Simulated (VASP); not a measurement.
## From VASP inputs to the unnamed code: AlAs (strained zincblende)

INCAR

```
LASPH = .TRUE.
EDIFF = 1E-7
ALGO = Normal
LREAL = .FALSE.
NELM = 120
LWAVE = .FALSE.
LCHARG = .FALSE.
SIGMA = 0.01
NSW = 0
IBRION = -1
NBANDS = 11
PREC = Accurate
ENCUT = 520
ISMEAR = 0
METAGGA = R2SCAN
ISIF = 2
```

KPOINTS

```
KPOINTS created by Atomic Simulation Environment
0
Gamma
8 8 8
0 0 0
```

KPOINTS_OPT

```
special points
7
Reciprocal
0.0000000000 0.0000000000 0.0000000000 1
-0.5000000000 -0.5000000000 0.0000000000 1
-0.3750000000 -0.3750000000 0.2500000000 1
-0.3750000000 0.0000000000 0.3750000000 1
0.0000000000 0.0000000000 0.5000000000 1
-0.5000000000 -0.2500000000 0.2500000000 1
0.0000000000 0.5000000000 0.5000000000 1
```

POSCAR

```
Al As
 1.0000000000000000
     0.0000000000000000    2.7537568984999998    2.9173748616999999
     2.7537568984999998    0.0000000000000000    2.9173748616999999
     2.7537568984999998    2.7537568984999998    0.0000000000000000
 Al  As
   1   1
Cartesian
  0.0000000000000000  0.0000000000000000  0.0000000000000000
  1.3768784492499999  1.3768784492499999  1.4586874308499997
```

VASP ran with the recommended PBE PAW datasets (8 valence electrons in the cell).

**Question.** Translate these files to an unnamed-code input.

**Answer.** 

```yaml
crystal:
  lattice:
    - [0.0, 2.7537568985, 2.9173748617]
    - [2.7537568985, 0.0, 2.9173748617]
    - [2.7537568985, 2.7537568985, 0.0]
  atoms:
    - { symbol: Al, position: [0.0, 0.0, 0.0] }
    - { symbol: As, position: [0.25, 0.25, 0.25] }
kpoints:
  mp_grid: { grid: [8, 8, 8] }
  band_path:
    path:
      - [0.0, 0.0, 0.0]
      - [-0.5, -0.5, 0.0]
      - [-0.375, -0.375, 0.25]
      - [-0.375, 0.0, 0.375]
      - [0.0, 0.0, 0.5]
      - [-0.5, -0.25, 0.25]
      - [0.0, 0.5, 0.5]
    npoints: 1
hamiltonian:
  xc: r2scan
scf:
  occupations: { method: fixed }
  n_extra_bands: 4
output:
  forces: true
  stress: true
  eigenvalues: true
```

Other inputs would serve too.

|  | VASP | unnamed code |
| --- | --- | --- |
| gap between bands v and c | 1.54 eV | 1.55 eV |
| least direct gap | 2.78 eV | 2.78 eV |
| pressure | 2.6 GPa | 2.6 GPa |

Each program uses its own PAW datasets. VASP's cell holds 8 valence electrons and the unnamed code's 18. The unnamed code's stress includes a Pulay correction; VASP's doesn't.

Run time: the r2SCAN single point behind this (2 atoms in its input) took 1.9 min of wall time on one MPI rank of Intel Xeon Platinum 8488C. Launch command: `mpirun -np 1 vasp_std`. The host was shared with other jobs.
